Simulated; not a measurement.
What DFT gives for LaSi₂Rh₂

```yaml
crystal:
  lattice:
    - [0.00000, 4.28840, 0.00000]
    - [4.28840, 0.00000, 0.00000]
    - [2.14420, 2.14420, -4.94477]
  atoms:
    - { symbol: La, position: [0.00000, 0.00000, 0.00000] }
    - { symbol: Rh, position: [0.75000, 0.25000, 0.50000] }
    - { symbol: Rh, position: [0.25000, 0.75000, 0.50000] }
    - { symbol: Si, position: [0.37500, 0.37500, 0.25000] }
    - { symbol: Si, position: [0.62500, 0.62500, 0.75000] }
```

Method: PBE, no spin polarisation; PAW, plane waves to 420 eV, 9×9×9 Γ-centred mesh, fermi-dirac occupations (width 0.1 eV), atoms fixed.

- Forces: The largest is on Si5 (and as large on other atoms): 0.45 eV/Å, components (0.00, 0.00, 0.45). It makes 180° with the line to a nearest neighbour, Si4 at 2.47 Å, pointing away from it.
- Stress: The pressure is -4.2 GPa (compression positive), so with the atoms held at these fractions the cell would first shrink. The principal stresses -7.0, -7.0, 1.3 GPa differ, so its shape would change too.
- Electronic structure: It is a metal, with about 3.3 states/eV a cell as the mean within 0.25 eV of the Fermi level, mostly Rh d (42 %), Si p (24 %) and La d (23 %).
- Formation energy: -1.03 eV an atom against the elements' usual phases (free molecules for gases, crystals otherwise, with no correction for O₂ or N₂), so it is bound against them; other compounds may still compete. Relaxing would lower it.

Origin: a known structure type with other elements, at an estimated volume, so it need not be a known compound. Caveats: f levels without a U or exact exchange are poorly placed.

Time and hardware: the run behind this (5 atoms in its input) took 61 s (wall time) on one thread (processor not recorded). The program was a development build.
